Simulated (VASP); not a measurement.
# Bi2Se3 in VASP: a series of runs, part 2 of 2

VASP 6.6.1.

**3. Single point, PBE+D3(BJ)**

This run uses another cell than the first one, of 118.89 Å³/atom, 1.009 times its volume.

INCAR

```
ALGO = Fast ; DIPOL = 0.5 0.5 0.500
EDIFF = 1E-7 ; ENCUT = 520
GGA = PE ; IDIPOL = 3
ISIF = 2 ; ISMEAR = 0
IVDW = 12 ; LASPH = True
LCHARG = True ; LDIPOL = True
LELF = True ; LREAL = False
LVACPOTAV = True ; LVHAR = True
LWAVE = False ; NBANDS = 32
NELM = 80 ; PREC = Accurate
SIGMA = 0.02
```

KPOINTS

```
k-points
0
Gamma
  9 9 1
```

POSCAR

```
Bi2Se3
1.0
    4.1436098985      0.0000000000      0.0000000000
   -2.0718049493      3.5884714355      0.0000000000
    0.0000000000      0.0000000000     39.9783334071
Se Bi
3 2
Direct
    0.0000000000      0.0000000000      0.4125880682
    0.6666666667      0.3333333333      0.5000000000
    0.3333333333      0.6666666667      0.5874119318
    0.3333333333      0.6666666667      0.4519177611
    0.0000000000      0.0000000000      0.5480822389
```

Potentials or basis: VASP PAW PBE potentials, release 64 (Se, Bi_d).

Command:

```sh
$ cat potpaw_PBE.64/Se/POTCAR potpaw_PBE.64/Bi_d/POTCAR > POTCAR
$ mpirun -np 1 vasp_std > vasp.out
```

OUTCAR:

```text
EDIFF = 1E-7
   ENCUT = 520
   GGA = PE
   ISIF = 2
   ISMEAR = 0
   IVDW = 12
   LASPH = True
   LREAL = False
   NELM = 80
   PREC = Accurate
 IVDW          = 12

 ion  position               nearest neighbor table
   1  0.000  0.000  0.413-   4 2.86   4 2.86   4 2.86
   2  0.667  0.333  0.500-   4 3.07   4 3.07   5 3.07   5 3.07   5 3.07   4 3.07
   3  0.333  0.667  0.587-   5 2.86   5 2.86   5 2.86
   4  0.333  0.667  0.452-   1 2.86   1 2.86   1 2.86   2 3.07   2 3.07   2 3.07
   5  0.000  0.000  0.548-   3 2.86   3 2.86   3 2.86   2 3.07   2 3.07   2 3.07

  LATTYP: Found a hexagonal cell.
 ALAT       =     4.1436098985
 C/A-ratio  =     9.6481894740

  Lattice vectors:

 A1 = (   4.1436098985,   0.0000000000,   0.0000000000)
 A2 = (  -2.0718049493,   3.5884714355,   0.0000000000)
 A3 = (   0.0000000000,   0.0000000000,  39.9783334071)

Analysis of symmetry for initial positions (statically):
=====================================================================
 Subroutine PRICEL returns:
 Original cell was already a primitive cell.

[... 173 lines left out ...]
 fundamental gap:      0.8923689796
 Fermi energy:        -3.3523861654

 k-point     1 :       0.0000    0.0000    0.0000
  band No.  band energies     occupation
      1     -26.0616      2.00000
      2     -26.0616      2.00000
      3     -26.0599      2.00000
      4     -26.0599      2.00000
      5     -26.0529      2.00000
      6     -26.0504      2.00000
[... 409 lines left out ...]
     31       3.7885      0.00000
     32       3.7934      0.00000

------------------------ aborting loop because EDIFF is reached ----------------------------------------

 vacuum level on the upper side and lower side of the slab       (xc-potential included)        -0.129        -0.129

 Edisp (eV)   -1.58586

 E8    (eV) :    -0.7478

  FORCE on cell =-STRESS in cart. coord.  units (eV):
  Direction    XX          YY          ZZ          XY          YZ          ZX
  --------------------------------------------------------------------------------------
  -------------------------------------------------------------------------------------
  Total      -0.31143    -0.31143     0.12310     0.00000     0.00000     0.00000
  in kB      -0.83937    -0.83937     0.33179     0.00000     0.00000     0.00000
  external pressure =       -0.45 kB  Pullay stress =        0.00 kB

 VOLUME and BASIS-vectors are now :
 -----------------------------------------------------------------------------
  energy-cutoff  :      520.00
  volume of cell :      594.45
      direct lattice vectors                 reciprocal lattice vectors
     4.143609899  0.000000000  0.000000000     0.241335460  0.139335093  0.000000000
    -2.071804949  3.588471435  0.000000000     0.000000000  0.278670185  0.000000000
     0.000000000  0.000000000 39.978333407     0.000000000  0.000000000  0.025013549

 POSITION                                       TOTAL-FORCE (eV/Angst)
 -----------------------------------------------------------------------------------
      0.00000      0.00000     16.49458        -0.000000      0.000000     -0.001111
      2.07180      1.19616     19.98917         0.000000     -0.000000      0.000000
     -0.00000      2.39231     23.48375         0.000000     -0.000000      0.001111
     -0.00000      2.39231     18.06692        -0.000000      0.000000     -0.039702
      0.00000      0.00000     21.91141         0.000000     -0.000000      0.039702
 -----------------------------------------------------------------------------------
    total drift:                                0.000000     -0.000000      0.000126

  FREE ENERGIE OF THE ION-ELECTRON SYSTEM (eV)
  ---------------------------------------------------
  free  energy   TOTEN  =       -21.7886529003 eV

  energy  without entropy=      -21.7886529003  energy(sigma->0) =      -21.78865290

 vacuum level on the upper side and lower side of the slab         2.466         2.466
```

OSZICAR:

```text
N       E                     dE             d eps       ncg     rms          rms(c)
DAV:   1     0.382033143415E+03    0.38203E+03   -0.19473E+04  1008   0.112E+03
DAV:   2     0.251431443818E+02   -0.35689E+03   -0.34574E+03  1008   0.268E+02
DAV:   3    -0.192244139341E+02   -0.44368E+02   -0.43638E+02   984   0.107E+02
[... 13 lines left out ...]
RMM:  17    -0.202027818905E+02   -0.63692E-05   -0.14619E-07   637   0.242E-03    0.292E-04
RMM:  18    -0.202027924302E+02   -0.10540E-04   -0.20953E-07   703   0.241E-03    0.347E-04
RMM:  19    -0.202027931051E+02   -0.67490E-06   -0.56631E-08   628   0.157E-03    0.184E-04
RMM:  20    -0.202027935179E+02   -0.41283E-06   -0.38893E-08   531   0.124E-03    0.155E-04
RMM:  21    -0.202027936046E+02   -0.86678E-07   -0.29000E-08   467   0.111E-03
   1 F= -.21788653E+02 E0= -.21788653E+02  d E =-.194548E-28
```

Run time: 5.1 min. Hardware: 1 thread of Intel Xeon Platinum 8488C (Sapphire Rapids), shared host; peak memory 0.74 GiB.

Results:

```yaml
Free_energy: -21.7887 eV
Largest_force: 0.040 eV/Å
Band_gap_on_the_k_mesh: 0.89 eV, indirect (least direct gap 1.27 eV)
Dispersion_energy_per_atom: -0.317 eV
Ionisation_potential_of_the_upper_face: 5.97 eV
```

Forces in eV/Å, atoms in the order of the input:
```
Se   0.000  0.000 -0.001
Se   0.000  0.000  0.000
Se   0.000  0.000  0.001
Bi   0.000  0.000 -0.040
Bi   0.000  0.000  0.040
```

Caveat: spin-orbit coupling is left out, which as a rule narrows the gap of such compounds by several tenths of an eV.

**4. Single point, PBE+D3(BJ)**

INCAR

```
ALGO = Fast
DIPOL = 0.5 0.5 0.500
EDIFF = 1E-7
ENCUT = 520
GGA = PE
IDIPOL = 3
ISIF = 2
ISMEAR = 0
IVDW = 12
LASPH = True
LCHARG = False
LDIPOL = True
LREAL = False
LWAVE = False
NBANDS = 32
NELM = 100
PREC = Accurate
SIGMA = 0.02
```

KPOINTS is that of step 3.

POSCAR

```
Bi2Se3
1.0
    4.1243401375      0.0000000000      0.0000000000
   -2.0621700688      3.5717833329      0.0000000000
    0.0000000000      0.0000000000     39.9783334071
Se Bi
3 2
Direct
    0.0000000000      0.0000000000      0.4120030193
    0.6666666667      0.3333333333      0.5000000000
    0.3333333333      0.6666666667      0.5879969807
    0.3333333333      0.6666666667      0.4515270371
    0.0000000000      0.0000000000      0.5484729629
```

Command:

```sh
$ cat potpaw_PBE.64/Se/POTCAR potpaw_PBE.64/Bi_d/POTCAR > POTCAR
$ mpirun -np 1 vasp_std > vasp.out
```

Wall time 4.9 min (1 thread of Intel Xeon Platinum 8488C (Sapphire Rapids), shared host); peak memory 0.73 GiB.

It converged, with:

```yaml
Free_energy: -21.7905 eV
Largest_force: 0.011 eV/Å
Band_gap_on_the_k_mesh: 0.95 eV, indirect (least direct gap 1.30 eV)
Dispersion_energy_per_atom: -0.319 eV
```

Forces in eV/Å, atoms in the order of the input:
```
Se   0.000  0.000 -0.011
Se   0.000  0.000  0.000
Se   0.000  0.000  0.011
Bi   0.000  0.000  0.008
Bi   0.000  0.000 -0.008
```

Levels at points of the mesh, in eV from the valence-band top:
```
           k point  band 22  band 23  band 24  band 25  band 26  band 27
(0.00, 0.00, 0.00)    -0.63    -0.63    -0.36     0.95     2.20     2.20
```

Caveat: spin-orbit coupling is left out, which as a rule narrows the gap of such compounds by several tenths of an eV.

**5. Single point, PBE+D3(BJ)**

This run uses another cell than the first one, of 118.89 Å³/atom, 1.009 times its volume.

INCAR

```
SYSTEM = Bi2Se3
ALGO = Fast
DIPOL = 0.5 0.5 0.500
EDIFF = 1E-6
ENCUT = 520
GGA = PE
IDIPOL = 3
ISIF = 2
ISMEAR = 0
IVDW = 12
LASPH = .TRUE.
LCHARG = .FALSE.
LDIPOL = .TRUE.
LREAL = .FALSE.
LWAVE = .FALSE.
NBANDS = 32
NELM = 100
PREC = Accurate
SIGMA = 0.1
```

KPOINTS

```
k-points
0
G
  6 6 1
  0 0 0
```

POSCAR

```
Bi2Se3
1.0
    4.1436098985      0.0000000000      0.0000000000
   -2.0718049493      3.5884714355      0.0000000000
    0.0000000000      0.0000000000     39.9783334071
Se Bi
3 2
Direct
    0.0000000000      0.0000000000      0.4125880682
    0.6666666667      0.3333333333      0.5000000000
    0.3333333333      0.6666666667      0.5874119318
    0.3333333333      0.6666666667      0.4519177611
    0.0000000000      0.0000000000      0.5480822389
```

Command:

```sh
$ cat potpaw_PBE.64/Se/POTCAR potpaw_PBE.64/Bi_d/POTCAR > POTCAR
$ mpirun -np 1 vasp_std > vasp.out
```

Wall time 3.5 min (1 thread of Intel Xeon Platinum 8488C (Sapphire Rapids), shared host); peak memory 0.66 GiB.

The run converged. Its results:

| Quantity | Value |
| --- | --- |
| Free energy | -21.7872 eV |
| Largest force | 0.017 eV/Å |
| Band gap on the k mesh | 0.96 eV, indirect (least direct gap 1.27 eV) |
| Dispersion energy per atom | -0.317 eV |

Forces in eV/Å, atoms in the order of the input:
```
Se   0.000  0.000 -0.017
Se   0.000  0.000  0.000
Se   0.000  0.000  0.017
Bi   0.000  0.000 -0.010
Bi   0.000  0.000  0.010
```

Levels at points of the mesh, in eV from the valence-band top:
| k point | band 22 | band 23 | band 24 | band 25 | band 26 | band 27 |
| --- | --- | --- | --- | --- | --- | --- |
| (0.00, 0.00, 0.00) | -0.59 | -0.59 | -0.32 | 0.96 | 2.23 | 2.23 |
| (0.50, 0.00, 0.00) | -0.94 | -0.73 | -0.50 | 1.79 | 2.92 | 2.99 |

Caveat: spin-orbit coupling is left out, which as a rule narrows the gap of such compounds by several tenths of an eV. As with any semilocal functional, this PBE gap is likely too small.

**6. Overview**

```tsv
cell	k mesh	smearing	further INCAR settings	gap on the mesh (eV)	largest force (eV/Å)
P-3m1, 117.79 Å³/atom	9 × 9 × 1	gaussian 0.02 eV	ALGO = Fast; EDIFF = 1e-06; NBANDS = 32	0.95	0.01
P-3m1, 118.89 Å³/atom	9 × 9 × 1	gaussian 0.02 eV	ALGO = Fast; EDIFF = 1e-07; NBANDS = 32	0.89	0.04
P-3m1, 117.79 Å³/atom	9 × 9 × 1	gaussian 0.02 eV	ALGO = Fast; EDIFF = 1e-07; NBANDS = 32	0.95	0.01
P-3m1, 118.89 Å³/atom	6 × 6 × 1	gaussian 0.1 eV	ALGO = Fast; EDIFF = 1e-06; NBANDS = 32	0.96	0.02
```

Alike in all rows: task single point; level PBE+D3(BJ); potentials or basis VASP PAW PBE potentials, release 64 (Se, Bi_d); no spin polarisation; cutoff (eV) 520.

On the cell as given the gap runs from 0.89 eV (PBE+D3(BJ)) to 0.96 eV (PBE+D3(BJ)); the meshes differ, which moves gaps too.

Caveats: spin-orbit coupling is left out, which as a rule narrows the gap of such compounds by several tenths of an eV.

Absolute energies hang on the potentials; compare differences alone.
